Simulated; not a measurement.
**Ta2PdS6: a short molecular-dynamics run**

A trajectory of Ta2PdS6, a distorted structure with 9 atoms that was not relaxed first: 40 steps of 0.5 fs under a Langevin thermostat and barostat at 300 K and 1 GPa.

Method: DFT PBE, plane waves, PAW, scalar-relativistic, no spin polarisation.

### Step 1. The system as given

The cell holds 9 atoms (PdS6Ta2): a = 3.268 Å, b = 6.104 Å, c = 9.257 Å, α = 102.17°, β = 79.88°, γ = 105.70°.

As a file:

```xyz
9
Lattice="-0.0049 3.2681 0.0024 5.8790 -1.6428 -0.0007 -1.5713 1.6299 -8.9760" Properties=species:S:1:pos:R:3 pbc="T T T"
S     3.4920    0.0407   -6.6096
S     0.9135    3.1786   -2.2120
Pd    4.2981    3.1846   -8.8688
S     3.9522    1.8221   -0.9105
S     0.4684    1.6852   -7.8554
Ta    4.8403   -0.1579   -2.5007
Ta   -0.7046    3.4352   -6.2784
S     0.2789    1.3643   -4.8966
S     3.7658    1.5002   -4.3477
```

### Step 2. Molecular dynamics

input.yaml reads:

```yaml
crystal:
  lattice:
    - [-0.004863, 3.268121, 0.002357]
    - [5.879028, -1.64282, -0.000659]
    - [-1.571332, 1.629926, -8.976006]
  atoms:
    - { symbol: S, position: [0.042752, 0.790804, 0.736317] }
    - { symbol: S, position: [0.961248, 0.222108, 0.246667] }
    - { symbol: Pd, position: [0.98225, 0.996032, 0.988244] }
    - { symbol: S, position: [0.858785, 0.700123, 0.101615] }
    - { symbol: S, position: [0.23691, 0.313794, 0.875195] }
    - { symbol: Ta, position: [0.264134, 0.897994, 0.278602] }
    - { symbol: Ta, position: [0.736241, 0.06776, 0.699653] }
    - { symbol: S, position: [0.24263, 0.193463, 0.545565] }
    - { symbol: S, position: [0.604768, 0.770535, 0.484466] }
kpoints:
  mp_grid: { grid: [5, 3, 2] }
magnetization:
  spin_polarized: false
scf:
  occupations: { method: cold, width: 0.15 }
hamiltonian:
  pseudopotentials: { kind: paw }
  xc: pbe
basis:
  ecutwfc: 420
  ecutrho_ratio: 12
md:
  timestep: 0.5
  n_steps: 40
  ensemble: npt_langevin
  temperature: 300.0
  initial_velocities: maxwell_boltzmann
  seed: 236348
  pressure: 1.0
```

On the command line:

```console
$ dft run input.yaml --threads 2 --pin off --max-ram 2560MiB --backend cpu --events-out ev --progress --plain --runs-dir out
```

What does the calculation give? Wanted: temperature, first and last step; temperature, second half; potential energy, second half; largest change of the conserved energy; volume, first and last step; mean square displacement, second half.

As calculated:

```
                              quantity                            value
                                length               40 steps of 0.5 fs
      temperature, first and last step                   267 and 1392 K
              temperature, second half  mean 1206 K, from 965 to 1392 K
         potential energy, second half     -168 meV/atom from the start
largest change of the conserved energy                    0.11 meV/atom
           volume, first and last step          19.16 and 21.35 Å³/atom
 mean square displacement, second half   S 0.015, Ta 0.001, Pd 0.000 Å²
```

What this shows: Against a set 300 K the second half averages 1206 K, going from 965 to 1392 K over that half. The conserved energy strays from its start by at most 0.11 meV/atom, 0.1 % of the mean kinetic energy, so a step of 0.5 fs is short enough over this time. The farthest move is 0.26 Å, against a mean nearest distance of 2.2 Å at the start: no atom has changed site so far. The volume changes by +11.4 % from first to last step, and is still moving at the end, so it is no equilibrium value. Settings off the usual here: basis.ecutrho_ratio. Averages from a run of 20 fs with 9 atoms are rough.

Run time: the run behind this (9 atoms in its input) took 7.3 min of wall time on 2 threads of Arm Neoverse N1, with a peak memory of 0.89 GiB. The host was shared, and the program was a development build.
